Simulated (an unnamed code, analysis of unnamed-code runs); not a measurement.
# Optical absorption band of the F centre in CaO (PBE)

Subject: F centre in CaO. Wanted: its optical absorption band, in one set-up (PBE, 64-site cell, PBE lattice, 420 eV, k: the zone centre alone, difference of Kohn-Sham levels). The model is a cell of 64 host atoms with 1 O taken out. No excited state is computed here: the difference of two Kohn–Sham levels of the ground state stands in for the transition energy. The difference of two Kohn–Sham levels is the crudest estimate of an excitation energy.

**The experiment.** Vertical absorption energy: 3.1 eV, by optical absorption (quoted in “Electronic Structure of the F Center in the Alkaline Earth Oxides”, 1976, T. M. Wilson and R. F. Wood, quoting earlier work (1968)). The runs below try to reproduce this.

Method: plane-wave PAW DFT, PBE; relaxation of all atoms of a defect supercell, in the unnamed code.

**1. Set-up**

The cell holds 63 atoms: 32 Ca and 31 O. Its edges and angles: a = 9.662 Å, b = 9.662 Å, c = 9.662 Å, α = 90.0°, β = 90.0°, γ = 90.0°. It derives from CaO (space group Fm-3m). Nearest the centre at fractional (0.250, 0.500, 0.500): Ca12 at 2.42 Å, Ca27 at 2.42 Å, Ca28 at 2.42 Å, Ca19 at 2.42 Å, Ca25 at 2.42 Å, Ca56 at 2.42 Å, O14 at 3.42 Å, O8 at 3.42 Å.

The host's primitive cell comes from a first run (plane-wave PAW DFT, PBE; relaxation of the host's cell and atoms): vectors of 3.416, 3.416 and 3.416 Å. That is 14.09 Å³ an atom. The supercell is built on it.

**2. Relaxation, charge 0**

Every later number rests on the structure around the defect, so the atoms are relaxed at the host's lattice first.

Contents of relax/input.yaml:

```yaml
relax:
  f_tol: 0.02
  max_steps: 80
  escape_saddle: false
crystal:
  lattice:
    - [9.66155723, 0.0, 0.0]
    - [0.0, 9.66155723, 0.0]
    - [0.0, 0.0, 9.66155723]
  atoms:
    - { symbol: Ca, position: [0.0, 0.0, 0.0] }
    - { symbol: Ca, position: [0.0, 0.25, 0.25] }
    - { symbol: Ca, position: [0.25, 0.0, 0.25] }
    - { symbol: Ca, position: [0.25, 0.25, 0.0] }
    - { symbol: O, position: [0.0, 0.0, 0.25] }
    - { symbol: O, position: [0.0, 0.25, 0.0] }
    - { symbol: O, position: [0.25, 0.0, 0.0] }
    - { symbol: O, position: [0.25, 0.25, 0.25] }
    - { symbol: Ca, position: [0.0, 0.0, 0.5] }
    - { symbol: Ca, position: [0.0, 0.25, 0.75] }
    - { symbol: Ca, position: [0.25, 0.0, 0.75] }
    - { symbol: Ca, position: [0.25, 0.25, 0.5] }
    - { symbol: O, position: [0.0, 0.0, 0.75] }
    - { symbol: O, position: [0.0, 0.25, 0.5] }
    - { symbol: O, position: [0.25, 0.0, 0.5] }
    - { symbol: O, position: [0.25, 0.25, 0.75] }
    - { symbol: Ca, position: [0.0, 0.5, 0.0] }
    - { symbol: Ca, position: [0.0, 0.75, 0.25] }
    - { symbol: Ca, position: [0.25, 0.5, 0.25] }
    - { symbol: Ca, position: [0.25, 0.75, 0.0] }
    - { symbol: O, position: [0.0, 0.5, 0.25] }
    - { symbol: O, position: [0.0, 0.75, 0.0] }
    - { symbol: O, position: [0.25, 0.5, 0.0] }
    - { symbol: O, position: [0.25, 0.75, 0.25] }
    - { symbol: Ca, position: [0.0, 0.5, 0.5] }
    - { symbol: Ca, position: [0.0, 0.75, 0.75] }
    - { symbol: Ca, position: [0.25, 0.5, 0.75] }
    - { symbol: Ca, position: [0.25, 0.75, 0.5] }
    - { symbol: O, position: [0.0, 0.5, 0.75] }
    - { symbol: O, position: [0.0, 0.75, 0.5] }
    - { symbol: O, position: [0.25, 0.75, 0.75] }
    - { symbol: Ca, position: [0.5, 0.0, 0.0] }
    - { symbol: Ca, position: [0.5, 0.25, 0.25] }
    - { symbol: Ca, position: [0.75, 0.0, 0.25] }
    - { symbol: Ca, position: [0.75, 0.25, 0.0] }
    - { symbol: O, position: [0.5, 0.0, 0.25] }
    - { symbol: O, position: [0.5, 0.25, 0.0] }
    - { symbol: O, position: [0.75, 0.0, 0.0] }
    - { symbol: O, position: [0.75, 0.25, 0.25] }
    - { symbol: Ca, position: [0.5, 0.0, 0.5] }
    - { symbol: Ca, position: [0.5, 0.25, 0.75] }
    - { symbol: Ca, position: [0.75, 0.0, 0.75] }
    - { symbol: Ca, position: [0.75, 0.25, 0.5] }
    - { symbol: O, position: [0.5, 0.0, 0.75] }
    - { symbol: O, position: [0.5, 0.25, 0.5] }
    - { symbol: O, position: [0.75, 0.0, 0.5] }
    - { symbol: O, position: [0.75, 0.25, 0.75] }
    - { symbol: Ca, position: [0.5, 0.5, 0.0] }
    - { symbol: Ca, position: [0.5, 0.75, 0.25] }
    - { symbol: Ca, position: [0.75, 0.5, 0.25] }
    - { symbol: Ca, position: [0.75, 0.75, 0.0] }
    - { symbol: O, position: [0.5, 0.5, 0.25] }
    - { symbol: O, position: [0.5, 0.75, 0.0] }
    - { symbol: O, position: [0.75, 0.5, 0.0] }
    - { symbol: O, position: [0.75, 0.75, 0.25] }
    - { symbol: Ca, position: [0.5, 0.5, 0.5] }
    - { symbol: Ca, position: [0.5, 0.75, 0.75] }
    - { symbol: Ca, position: [0.75, 0.5, 0.75] }
    - { symbol: Ca, position: [0.75, 0.75, 0.5] }
    - { symbol: O, position: [0.5, 0.5, 0.75] }
    - { symbol: O, position: [0.5, 0.75, 0.5] }
    - { symbol: O, position: [0.75, 0.5, 0.5] }
    - { symbol: O, position: [0.75, 0.75, 0.75] }
basis:
  ecutwfc: 420
  xc_grid: 2
hamiltonian:
  xc: pbe
kpoints:
  mp_grid: { grid: [1, 1, 1] }
magnetization:
  spin_polarized: true
  initial_magnetization: 0
  spin_locking: { lock_magnetization: hard }
scf:
  occupations: { method: fermi_dirac, width: 0.01 }
  max_iter: 120
output:
  forces: true
checkpoint:
  write: "../relax.run"
  compress: false
  write_wavefunctions: true
  write_every: 100000
```

The run is started by

```bash
> dft run input.yaml --threads 2 --pin off --max-ram 3768MiB --backend cpu --events-out ev --progress --plain --runs-dir out
```

Numbers of over 12 decimals in the logs are rounded to 6 here.

The program printed:

```text
[... repeated set-up lines and file paths are left out, and long positions are rounded to six places ...]
Engine: dft, aarch64-unknown-linux-gnu
Pseudopotentials: kind: paw
Pseudopotential: Ca, paw, valence charge 10, recommended cutoff 420 eV (normal), Ca.paw
Pseudopotential: O, paw, valence charge 6, recommended cutoff 420 eV (normal), O.paw
Functional definition: PBE
  parameter kappa = 0.804
  parameter beta = 0.066725
  exchange = pbe_x(kappa = kappa, mu = beta*pi^2/3)
  correlation = pbe_c(beta = beta)
Crystal: 63 atoms, lattice volume = 901.865 Å³
Basis set: ecut = 420 eV, 17557 PW (Γ), exchange–correlation on 144×144×144 points (8 copies of the dense FFT grid, shifted against one another)
Bands: 316, of which v1, the nominal top of the filled ones, is band 253 counted from 1 (252 counted from 0)
Symmetry: 48 space group operations
Space group: Pm-3m (ITA 221), of the structure as read, at distance tolerance 9.7e-5 Å
k-points: 1
Non-local potential: Ca, projectors of the file, l = 0: 3, l = 1: 2, l = 2: 2
Non-local potential: O, projectors of the file, l = 0: 2, l = 1: 2, l = 2: 1
PAW form: soft (Blöchl's): semilocal exchange-correlation on the pseudo side does not see the compensation charge
PAW one-centre angular grid: Ca, 110 points (default); XC on 64 Gauss nodes
PAW one-centre angular grid: O, 110 points (default); XC on 64 Gauss nodes
Initial density: superposition of atomic densities (chi_scale 0.1, normalization cell, long waves kept (reshape's long-wave potential 0.39 eV rms))
Initial wavefunctions: pseudopotential atomic-orbital guess
Functional: x = pbe(κ = 0.804, μ = 0.219515), c = pbe(β = 0.066725)
SCF iter   1: F=—  HF=-75854.346277 eV  |F-HF|=—  |Δ(HF+E_count)|=         —  Δρ=5.06e-2 (↑5.06e-2 ↓5.06e-2)  dr2=9.34e1  dr2_m=0.00e0  M=0.000 μB ∫|m|=0.000 μB  β_m=0.30  ethr=3.10e-3  ⟨swp⟩=7.0  Hψ=1313  notcnv=0  defer=35
preconditioner: auto → Resta (q_TF=auto, 2.478 Å⁻¹)  ε∞=3.5  [insulator: Δε(μ)=1.615 eV  Ē_g=16.561 eV  σ=0.010 eV  W_gap=1.00  n_scr=250 (ndim 8)  ℏωp=26.0 eV  f_vac=0.000  D(μ)=0.00/eV (n_scr^D=0)  ε∞_Penn≈3.5]
spin=Collinear: Resta preconditioning applied to the charge; magnetization (m = ρ↑ − ρ↓) channel mixes plain (no charge-response kernel on spin).
SCF iter   2: F=—  HF=-75835.750074 eV  |F-HF|=—  |Δ(HF+E_count)|=    1.86e1  Δρ=1.82e-2 (↑1.82e-2 ↓1.82e-2)  dr2=1.46e1  dr2_m=0.00e0  M=0.000 μB ∫|m|=0.000 μB  β_m=0.36  ethr=3.10e-3  ⟨swp⟩=4.0  Hψ=628  notcnv=0  defer=56
SCF iter   3: F=—  HF=-75833.265489 eV  |F-HF|=—  |Δ(HF+E_count)|=    2.48e0  Δρ=1.05e-2 (↑1.05e-2 ↓1.05e-2)  dr2=4.94e0  dr2_m=0.00e0  M=0.000 μB ∫|m|=0.000 μB  β_m=0.59  ethr=2.88e-3  ⟨swp⟩=4.0  Hψ=596  notcnv=0  defer=54
SCF iter   4: F=—  HF=-75833.138235 eV  |F-HF|=—  |Δ(HF+E_count)|=   1.27e-1  Δρ=2.95e-3 (↑2.95e-3 ↓2.95e-3)  dr2=2.67e-1  dr2_m=0.00e0  M=0.000 μB ∫|m|=0.000 μB  β_m=0.76  ethr=9.77e-4  ⟨swp⟩=2.0  Hψ=626  notcnv=0  defer=54
SCF iter   5: F=—  HF=-75833.276347 eV  |F-HF|=—  |Δ(HF+E_count)|=   1.38e-1  Δρ=1.95e-3 (↑1.95e-3 ↓1.95e-3)  dr2=1.18e-1  dr2_m=0.00e0  M=0.000 μB ∫|m|=0.000 μB  β_m=0.62  ethr=5.29e-5  ⟨swp⟩=2.0  Hψ=495  notcnv=0  defer=54
SCF iter   6: F=—  HF=-75833.260033 eV  |F-HF|=—  |Δ(HF+E_count)|=   1.63e-2  Δρ=3.32e-4 (↑3.32e-4 ↓3.32e-4)  dr2=3.27e-3  dr2_m=0.00e0  M=0.000 μB ∫|m|=0.000 μB  β_m=0.78  ethr=2.34e-5  ⟨swp⟩=2.0  Hψ=396  notcnv=0  defer=54
SCF iter   7: F=—  HF=-75833.266298 eV  |F-HF|=—  |Δ(HF+E_count)|=   6.26e-3  Δρ=9.35e-5 (↑9.35e-5 ↓9.35e-5)  dr2=2.14e-4  dr2_m=0.00e0  M=0.000 μB ∫|m|=0.000 μB  β_m=0.89  ethr=6.46e-7  ⟨swp⟩=2.0  Hψ=396  notcnv=0  defer=54
SCF iter   8: F=—  HF=-75833.266667 eV  |F-HF|=—  |Δ(HF+E_count)|=   3.69e-4  Δρ=6.95e-5 (↑6.95e-5 ↓6.95e-5)  dr2=1.41e-4  dr2_m=0.00e0  M=0.000 μB ∫|m|=0.000 μB  β_m=0.69  ethr=4.22e-8  ⟨swp⟩=2.0  Hψ=480  notcnv=0  defer=54
SCF iter   9: F=-75833.266642 eV  HF=-75833.266640 eV  |F-HF|=2.02e-6  |Δ(HF+E_count)|=   2.72e-5  Δρ=1.10e-5 (↑1.10e-5 ↓1.10e-5)  dr2=3.08e-6  dr2_m=0.00e0  M=0.000 μB ∫|m|=0.000 μB  ethr=1.98e-9  ⟨swp⟩=2.0  Hψ=924  notcnv=0
SCF 1 converged in 9 iterations: F = -75833.266642 eV  dr2 = 3.08e-6
  greatest PAW one-centre occupation: 0.995 electrons in one spin orbital (limit 2), on the Ca atom at site 24 (counted from 0), in its partial waves of l = 0
relax step   1: F+E_penalty+E_count = -75833.26664180 eV  Δ(F+E_penalty+E_count) = +0.000e0 eV  max|allowed force component| = 6.236e-1 eV/Å  Δτ_max = 0.0000 Å  (9 SCF iters, dr2 threshold 1.00e-5 eV, accepted)
[... the SCF cycles and remarks between the steps are left out from here to the last step ...]
relax step   2: F+E_penalty+E_count = -75833.11601309 eV  Δ(F+E_penalty+E_count) = +1.506e-1 eV  max|allowed force component| = 1.036e0 eV/Å  Δτ_max = 0.1340 Å  (7 SCF iters, dr2 threshold 2.43e-5 eV, rejected (line search))
relax step   3: F+E_penalty+E_count = -75833.37458633 eV  Δ(F+E_penalty+E_count) = -1.079e-1 eV  max|allowed force component| = 1.030e-1 eV/Å  Δτ_max = 0.0654 Å  (8 SCF iters, accepted)
relax step   4: F+E_penalty+E_count = -75833.38090895 eV  Δ(F+E_penalty+E_count) = -6.323e-3 eV  max|allowed force component| = 1.221e-2 eV/Å  Δτ_max = 0.0069 Å  (6 SCF iters, dr2 threshold 6.63e-7 eV, accepted)
iter 1 solved again at ethr=1.09e-10 eV; its pass at ethr=3.10e-3 eV (dr2=5.53e-7 eV) is discarded
SCF iter   1: F=—  HF=-75833.380909 eV  |F-HF|=—  |Δ(HF+E_count)|=         —  Δρ=4.33e-6 (↑4.33e-6 ↓4.33e-6)  dr2=5.55e-7  dr2_m=0.00e0  M=0.000 μB ∫|m|=0.000 μB  β_m=0.30  ethr=1.09e-10  ⟨swp⟩=1.0  Hψ=876  notcnv=0  defer=54
SCF iter   2: F=-75833.380909 eV  HF=-75833.380909 eV  |F-HF|=5.11e-9  |Δ(HF+E_count)|=   9.70e-8  Δρ=1.28e-6 (↑1.28e-6 ↓1.28e-6)  dr2=4.35e-8  dr2_m=0.00e0  M=0.000 μB ∫|m|=0.000 μB  ethr=1.98e-11  ⟨swp⟩=2.0  Hψ=829  notcnv=0
SCF 5 converged in 2 iterations: F = -75833.380909 eV  dr2 = 4.35e-8
relax step   5: F+E_penalty+E_count = -75833.38090929 eV  Δ(F+E_penalty+E_count) = -3.451e-7 eV  max|allowed force component| = 1.221e-2 eV/Å  Δτ_max = 0.0000 Å  (2 SCF iters, accepted)
NSCF: frozen V_eff on 1 k-points
the band table was solved once a step of the walk had ended and its energy, with any forces and stress, was formed, with the checks that follow a solve (1308 applications of the Hamiltonian). They found nothing against the state; [...]
SCF converged after 2 iterations
Magnetization: 0.0000 μB (253.0000 up, 253.0000 down)
Absolute magnetization: 0.0000 μB (∫|ρ↑−ρ↓|)
Spin contamination: 0.0000 ħ² per cell (⟨S²⟩ above its minimum at these occupations)
Per-site moments (μB) at R_I (Å): [(0.0, 0.993893), (0.0, 0.994274), (0.0, 0.989935), [... 60 left out ...]
Free energy (F): -75833.380909 eV
Harris-Foulkes:  -75833.380909 eV  (|F-HF|=5.11e-9)
Internal energy: -75833.380909 eV  (E = F + TS)
E sigma→0 (E₀):  -75833.380909 eV
Fermi energy:    10.590424 (↑ 10.590424, ↓ 10.590424) eV
--- Per-component energies (eV) ---
  E_band       = -3369.517617
  E_kinetic    = 14413.369304
  E_local      = -29059.732213  (includes V_loc(G=0)·N_el)
  E_nonlocal   = 3519.273551
  E_hartree    = 9704.867233
  E_xc         = -6746.569282
  E_vxc        = -8486.308888  (∫ρ·V_xc dr)
  E_paw        = -32363.734626  (= ΣΔE_a)
  E_vpaw       = -3165.926014  (= ΣTr[D̂ρ^β])
  E_aug_tail   = 0.074219  (compensation charges beyond the density's cutoff)
  E_ewald      = -35300.929095
  E_smearing   = -0.000000  (= −TS)
  E_closure    = 0.000000  (closes the sum)
  Σ components = -75833.380909   (vs F -75833.380909, Δ=0.00e0)
--- Forces (eV/Å), atoms counted from 1 ---
  atom   1  Ca     0.00067940    -0.00000000     0.00000000
  atom   2  Ca    -0.00664567    -0.00664567    -0.00664567
  [... 5 atoms left out ...]
  atom   8  O     -0.00000000     0.01221238     0.01221238
  [... 3 atoms left out ...]
  atom  12  Ca    -0.00000000    -0.00150968     0.00000000
  [... 1 atom left out ...]
  atom  14  O      0.01221238     0.01221238    -0.00000000
  [... 4 atoms left out ...]
  atom  19  Ca    -0.00000000     0.00000000    -0.00150968
  [... 4 atoms left out ...]
  atom  24  O      0.00000000    -0.01221238     0.01221238
  atom  25  Ca    -0.00150968     0.00000000    -0.00000000
  [... 1 atom left out ...]
  atom  27  Ca    -0.00000000     0.00000000     0.00150968
  atom  28  Ca    -0.00000000     0.00150968     0.00000000
  [... 2 atoms left out ...]
  atom  31  O      0.00000000    -0.01221238    -0.01221238
  [... 24 atoms left out ...]
  atom  56  Ca     0.00150968     0.00000000     0.00000000
  [... 7 atoms left out ...]
  max |Σ_I F_I| component: 1.21e-17 eV/Å
--- Band table (eV) ---
  k-point 0 ↑: bands = ["-30.2847", "-30.2305", "-30.2305", "-30.2200", [... 308 left out ...] "15.1104", "15.1104", "15.1652", "15.1652"]
  k-point 0 ↓: bands = ["-30.2847", "-30.2305", "-30.2305", "-30.2200", [... 308 left out ...] "15.1104", "15.1104", "15.1652", "15.1652"]
--- Relaxed structure (5 steps of the walk, 4 accepted, 0 SCFs on fresh bases) ---
  F+E_penalty+E_count = -75833.38090929 eV   max|allowed force component| = 1.221e-2 eV/Å
  atoms:
    - { symbol: Ca, position: [-0.000616, 0, 0] }
    - { symbol: Ca, position: [0.000529, 0.250529, 0.250529] }
    [... 5 atoms left out ...]
    - { symbol: O, position: [0.25, 0.249098, 0.249098] }
    [... 3 atoms left out ...]
    - { symbol: Ca, position: [0.25, 0.243535, 0.5] }
    [... 1 atom left out ...]
    - { symbol: O, position: [-0.000902, 0.249098, 0.5] }
    [... 4 atoms left out ...]
    - { symbol: Ca, position: [0.25, 0.5, 0.243535] }
    [... 4 atoms left out ...]
    - { symbol: O, position: [0.25, 0.750902, 0.249098] }
    - { symbol: Ca, position: [-0.006465, 0.5, 0.5] }
    [... 1 atom left out ...]
    - { symbol: Ca, position: [0.25, 0.5, 0.756465] }
    - { symbol: Ca, position: [0.25, 0.756465, 0.5] }
    [... 2 atoms left out ...]
    - { symbol: O, position: [0.25, 0.750902, 0.750902] }
    [... 24 atoms left out ...]
    - { symbol: Ca, position: [0.506465, 0.5, 0.5] }
    [... 7 atoms left out ...]
```

Run time: 47 s. Hardware: 2 threads of Arm Neoverse V2, shared host; peak memory 1.8 GiB.

The steps of the relaxation:

```
step  energy less that of the first step (eV)  largest force component (eV/Å)
   1                                   0.0000                          0.6236
   2                                   0.1506                          1.0359
   3                                  -0.1079                          0.1030
   4                                  -0.1143                          0.0122
   5                                  -0.1143                          0.0122
```

Relaxation step 2 was tried and not accepted.

Forces are held to the 48 operations that the run works with; a distortion that breaks them can't arise in this run.

The atoms that moved most (Å):

```
atom      dx      dy      dz  length
Ca12   0.000  -0.062   0.000   0.062
Ca27   0.000   0.000   0.062   0.062
Ca28   0.000   0.062   0.000   0.062
Ca19   0.000   0.000  -0.062   0.062
Ca56   0.062   0.000   0.000   0.062
Ca25  -0.062   0.000   0.000   0.062
 Ca3   0.000   0.000  -0.016   0.016
 Ca4   0.000  -0.016   0.000   0.016
```

Neighbours of the ideal centre at the end:

```
atom  distance (Å)
Ca12         2.478
Ca27         2.478
Ca28         2.478
Ca19         2.478
Ca25         2.478
Ca56         2.478
 O14         3.428
  O8         3.428
 O31         3.428
 O24         3.428
 O21         3.428
 O29         3.428
 O30         3.428
 O52         3.428
 O45         3.428
 O16         3.428
```

Numbers from this step:

| Quantity | Value |
| --- | --- |
| free energy | -75833.3809 eV |
| spin contamination | 0 |

(Continued in part 2 of 2.)

[Logs are printed without paths, hosts, clocks, repeated set-up lines and the standing remarks that a program may print on its own settings, such as how far it seeks lower states.]

[Hosts, paths, dates, database ids (printed as entryN), source tags and the programs' standing remarks are cut or masked in the printed files.]

[For some hosts the program warned that the k-mesh of the response run may be too coarse for force constants and the static dielectric constant; such warnings are not shown here.]
